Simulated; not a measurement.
What moves the pressure of S?

```yaml
crystal:
  lattice:
    - [0.00000, 1.99396, 1.99396]
    - [1.99396, 0.00000, 1.99396]
    - [1.99396, 1.99396, 0.00000]
  atoms:
    - { symbol: S, position: [0.00000, 0.00000, 0.00000] }
```

The structure comes from a relaxation in the same program, started in the fcc type, and has space group Fm-3m. Whether it is a known phase or the ground state wasn't checked.

Computed with DFT, PBE, all-electron LAPW, scalar-relativistic.

The runs use a Γ-centred 16×16×16 k mesh, Fermi–Dirac smearing of 0.03 eV, basis error target 1 meV/atom, no spin polarisation.

In this reference run the pressure is 0.1 GPa (positive in compression). Each change below is made alone, on the same k mesh, with fractional coordinates held unless an atom is moved; x, y and z are the Cartesian axes.

(1) One change shifts the pressure by -6.5 GPa. Which?
A. functional pbesol
B. functional r2scan
C. volume scaled by 0.975
D. functional lda
E. volume scaled by 1.025
F. no relativity

Results:

(1) D. The others give: volume scaled by 0.975, +2.2 GPa; no relativity, +0.1 GPa; functional r2scan, +0.9 GPa; functional pbesol, -5.2 GPa; volume scaled by 1.025, -1.9 GPa.

Time and hardware: 7 timed runs behind this needed 3.6 to 7.4 s of wall time each (median 7 s), on one thread (processor not recorded). The program was a development build.
